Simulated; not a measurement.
## Pressure against volume in AlMoW3

The structure comes from a proposed guess, relaxed at this level; another structure or a mixture of phases may lie lower.

All numbers below come from DFT PBE, scalar-relativistic, plane waves, PAW. Cutoff 420 eV, Γ-centred 12×12×12 mesh (5-atom cell), Gaussian smearing of 0.10 eV, no spin polarisation.

```
Al Mo W
1.0
     2.24057    1.29359    4.54535
    -2.24057    1.29359    4.54535
     0.00000   -2.58719    4.54535
Al Mo W
1 1 3
Direct
  0.99937 0.99937 0.99937
  0.59771 0.59771 0.59771
  0.79255 0.79255 0.79255
  0.40332 0.40332 0.40332
  0.20705 0.20705 0.20705
```

The cell was set to several volumes, with shape and atoms relaxed at each where symmetry leaves them free. Pressure is positive in compression, and energies count from the lowest row. No row has a gap on its mesh.

```csv
row,V (Å³/atom),P (GPa),ΔE (meV/atom)
1,13.912,41.00,218.8
2,14.386,?,?
3,14.860,17.44,49.2
4,15.335,8.08,11.7
5,15.809,0.05,0.0
6,16.283,-6.84,10.3
7,16.758,-12.72,39.5
8,17.390,-19.25,103.1
```

Question: Find B = −V·ΔP/ΔV from rows 4 and 6 and from rows 1 and 3, and from the two its slope B′ and its value B0 at zero pressure.

Answer: Rows 4 and 6 give −(15.335 + 16.283)/2 × (-6.84 − (8.08))/(16.283 − 15.335) = 248.8 GPa at a mean pressure of 0.62 GPa. Rows 1 and 3 give −(13.912 + 14.860)/2 × (17.44 − (41.00))/(14.860 − 13.912) = 357.5 GPa at a mean pressure of 29.22 GPa. So B′ = (357.5 − 248.8)/(29.22 − (0.62)) = 3.80 and B0 = 248.8 − 3.80 × (0.62) = 246.4 GPa. A third-order Birch–Murnaghan fit to all the energies gives B0 = 247.0 GPa and B′ = 4.1.

Question: Estimate the pressure and energy of row 2.

Answer: From row 5, V0 = 15.809 × (1 + (0.05)/246.4) = 15.812 Å³/atom. Murnaghan's form P = (B0/B′)·[(V0/V)^B′ − 1] gives (246.4/3.80) × [(15.812/14.386)^3.80 − 1] = 28.02 GPa; the computed pressure is 28.34 GPa, so the estimate is off by -0.32 GPa. The work of compression from row 3, with the mean of the two pressures, gives ΔE = 49.2 + (28.02 + 17.44)/2 × (14.860 − 14.386)/160.2 × 1000 = 116.5 meV/atom (1 eV/Å³ = 160.2 GPa); the computed value is 116.6 meV/atom.

Spin–orbit coupling, which can matter for W, is left out. All volumes keep the k mesh of the relaxed cell. A later test with randomly moved atoms came back to the same energy, though modes that don't fit the test's cell weren't probed.

Wall times with 5 atoms in the input, where recorded: PBE cell relaxation (2 runs), 27 s to 5.2 min each; PBE fixed-volume relaxation (7 runs), 2.9 to 4.1 min each. They ran on one thread of Intel Xeon Platinum 8259CL (Skylake/Cascade Lake). Launch command: `dft run input.yaml --threads 1 --pin off --max-ram 2560MiB --backend cpu --events-out ev --progress --plain --runs-dir out`. Each time covers all that its run computed. The hosts were shared, so the times are rough. The program was a development build.
